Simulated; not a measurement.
## Structure optimisation: ruthenium, simple cubic

Method: DFT, RPBE, plane waves (420 eV) with PAW, scalar-relativistic. The PAW files were generated under PBE, with cores re-solved for the functional.

k-point mesh 13×13×13, Fermi-Dirac smearing 0.1 eV, no spin polarisation. Cell and atoms relax.

Starting structure:

```
Ru
1.0
     2.44628    0.00000    0.00000
     0.00000    2.44628    0.00000
     0.00000    0.00000    2.44628
Ru
1
Direct
  0.00000 0.00000 0.00000
```

Task: The pressure at the start is 25.1 GPa. By how much does the volume change?

Result: From 14.64 to 16.13 Å³ per atom, 10.2 %. The final cell has a = 2.527 Å.

Task: How much energy does the relaxation gain?

Result: 105.9 meV per atom.

Time and hardware: the RPBE relaxation behind this took 3.7 s on 2 threads of Intel Xeon Platinum 8259CL (Skylake/Cascade Lake). The host was shared with other jobs. The program was a development build.
